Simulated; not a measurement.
# Stability checks on a candidate for ZnWO4

It was reached by relaxing an invented guess, and it needn't be the stable form of this composition.

All numbers below come from DFT PBE, scalar-relativistic, plane waves, PAW. Plane waves to 420 eV, a 6×6×6 mesh through Γ for the 6-atom cell and 0.02 eV Gaussian smearing; no spin polarisation.

Space group F-43m (No. 216). a = 8.596 Å, b = 8.596 Å, c = 8.596 Å, α = 90.00°, β = 90.00°, γ = 90.00°
```csv
atom,site,symmetry,x,y,z
Zn,4d,-43m,0.2500,0.2500,0.7500
W,4a,-43m,0.0000,0.0000,0.0000
O,16e,.3m,0.3802,0.3802,0.8802
```

The zero of energy is the elements' standard structures at the same level (O₂ as a molecule); no fitted shifts are applied.

Problem. These tests were run: energy against the elements; phonons on a 2×2×2 q mesh. What do they show?

Solution.

```
                       test                         result
energy against the elements                 −1.961 eV/atom
  phonons on a 2×2×2 q mesh  no imaginary mode on the mesh
```

It fails none of these tests. Whether a mixture of other phases lies lower isn't tested here.

Spin–orbit coupling, which can matter for W, is left out. The run for the phonons used a 6×6×6 k mesh.

Wall-clock times, where recorded: PBE single point (6 atoms), 3.4 s; PBE cell relaxation (3 runs, 6 atoms), 5.7 to 29 s each; PBE phonon run, 6.7 min. They ran on one thread of Intel Xeon 6975P-C (Granite Rapids). This isn't a like-for-like benchmark. The hosts were shared with other jobs. The program was a development build.
